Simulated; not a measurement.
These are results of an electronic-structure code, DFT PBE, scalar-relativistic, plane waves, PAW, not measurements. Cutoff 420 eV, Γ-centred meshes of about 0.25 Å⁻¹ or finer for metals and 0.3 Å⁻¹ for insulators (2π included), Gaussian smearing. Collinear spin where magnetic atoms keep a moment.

All energies are static (0 K, no zero-point motion).

Two forms of VSnTe₃ were relaxed alike.

A. (ferromagnetic moments up to 1.8 μB)

```
CELL_PARAMETERS angstrom
7.44243 0.00000 0.00000
-3.72121 6.44533 0.00000
0.00000 0.00000 6.18601
ATOMIC_POSITIONS crystal
V 0.66667 0.33333 0.00000
V 0.33333 0.66667 0.00000
Sn 0.00000 0.00000 0.25478
Sn 0.00000 0.00000 0.74522
Te 0.60717 0.60717 0.24595
Te 0.39283 0.00000 0.24595
Te 0.00000 0.39283 0.24595
Te 0.60717 0.00000 0.75405
Te 0.00000 0.60717 0.75405
Te 0.39283 0.39283 0.75405
```

B. (ferromagnetic moments up to 1.7 μB)

```
CELL_PARAMETERS angstrom
4.01153 0.00000 0.00000
-2.00577 3.47409 0.00000
0.00000 0.00000 10.90315
ATOMIC_POSITIONS crystal
V 0.33333 0.66667 0.15457
Sn 0.00000 0.00000 0.53577
Te 0.00000 0.00000 0.01873
Te 0.66667 0.33333 0.29938
Te 0.33333 0.66667 0.69655
```

**Question.** Which is lower in energy, and by how much?

**Answer.** B is lower, by 58 meV/atom. A has space group P-31m (No. 162), 29.7 Å³/atom and no gap on its mesh; B has space group P3m1 (No. 156), 30.4 Å³/atom and no gap. Counting Te atoms around Sn and V (those within 1.25 times the shortest such distance or 1.15 times the sum of covalent radii; a plus sign parts nearer from farther groups), A has V 6, Sn 3 and B has V 6, Sn 3+3. In A, V has 6 Te at 2.75 Å; around Sn lie 3 Te at 2.92 Å and 2 Sn at 3.03–3.15 Å; Te is surrounded by 2 V at 2.75 Å and 1 Sn at 2.92 Å. In B, V has 6 Te at 2.75–2.80 Å; around Sn lie 3 Te at 2.90 Å and 3 Te at 3.47 Å; Te on its first site is surrounded by 3 V at 2.75 Å; 2 more sites not described. Both come from trial cells of a structure search.

Weakly bound directions are ill-defined at this level, which has no dispersion term (P3m1), and this can change margins and order among such cells. Spin–orbit coupling, which can matter for Te, is left out. Another magnetic order may lie lower. B has imaginary phonons (to 74i cm⁻¹ on its k mesh, which matters in a metal), so it may be a saddle point. Other cells relaxed within their symmetry can be saddle points.

Wall time of the runs, where recorded: PBE cell relaxation (2 runs, 5 to 10 atoms), 4.1 to 11 min each on one thread; PBE phonon run, 21 min on 3 threads. They ran on Intel Xeon 6975P-C (Granite Rapids). Launch command of the longest: `dft run input.yaml --threads 3 --pin off --max-ram 7680MiB --backend cpu --events-out ev --progress --plain --runs-dir out`. The times give a sense of scale, and aren't a controlled comparison. The hosts were shared, and the program was a development build.
